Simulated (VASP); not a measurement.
Runs of VASP 6.6.1 on GaF. Symmetry: F-43m, No. 216, cubic system. The conventional cell has a = 5.154 Å, b = 5.154 Å, c = 5.154 Å, α = 90.00°, β = 90.00°, γ = 90.00°. Ga (site symmetry -43m) is surrounded by 4 F at 2.23 Å. F (site symmetry -43m) has 4 Ga at 2.23 Å as nearest neighbours. The cell was built by a generator and needn't be a form met in nature.

```tsv
task	potentials or basis	cell	cutoff (eV)	gap on the mesh (eV)	pressure (GPa)	relaxed volume (Å³/atom)
band structure	VASP PAW PBE potentials, release 64 (Ga_d_GW, F_GW)	as given	600	1.00	(a)	-
band structure	VASP PAW PBE potentials, release 64 (Ga_d_GW, F_GW)	as given	550	1.00	-	-
relaxation of cell and atoms	VASP PAW PBE potentials, release 64 (Ga_d_GW, F_GW)	relaxed	680	2.31	0.0	22.41
band structure	VASP PAW PBE potentials, release 64 (Ga, F)	as given	500	0.98	-	-
band structure	VASP PAW PBE potentials, release 64 (Ga_d, F)	as given	520	1.01	14.5	-
relaxation of cell and atoms	VASP PAW PBE potentials, release 64 (Ga_d, F)	relaxed	600	2.38	0.0	22.83
relaxation of cell and atoms	VASP PAW PBE potentials, release 64 (Ga_d_GW, F_GW)	relaxed	630	2.23	0.0	(b)
relaxation of cell and atoms	VASP PAW PBE potentials, release 64 (Ga, F)	relaxed	580	2.29	0.0	22.29
```

Alike in all rows: level PBE; no spin polarisation; k mesh 9 × 9 × 9; smearing fermi-dirac 0.05 eV.

Question: Fill in the values left out.

Answer: (a) 14.0; (b) 21.95.

Caveats: the mesh misses the band edges, which the band path finds closer together (some runs); the volume moved by over 15 % at a fixed basis, so the end points are rough (some runs); an odd mesh through Γ misses points on the zone boundary, where band edges often lie (some runs); the cutoff is under 1.25 times the usual one of these potentials, so pressure, stress and relaxed cells hold a basis-set (Pulay) error (some runs).

A k mesh can miss the band edges, and the runs leave out spin-orbit coupling on Ga.

The runs don't all hold the same shells in valence.

Wall times with 2 atoms in the input: PBE band structure (4 runs), 14 to 48 s each; PBE cell relaxation (4 runs), 22 to 80 s each. They ran on one MPI rank of Intel Xeon 6975P-C (Granite Rapids). Launch command: `mpirun -np 1 vasp_std > vasp.out`. Each time covers all that its run computed. The hosts were shared with other jobs.
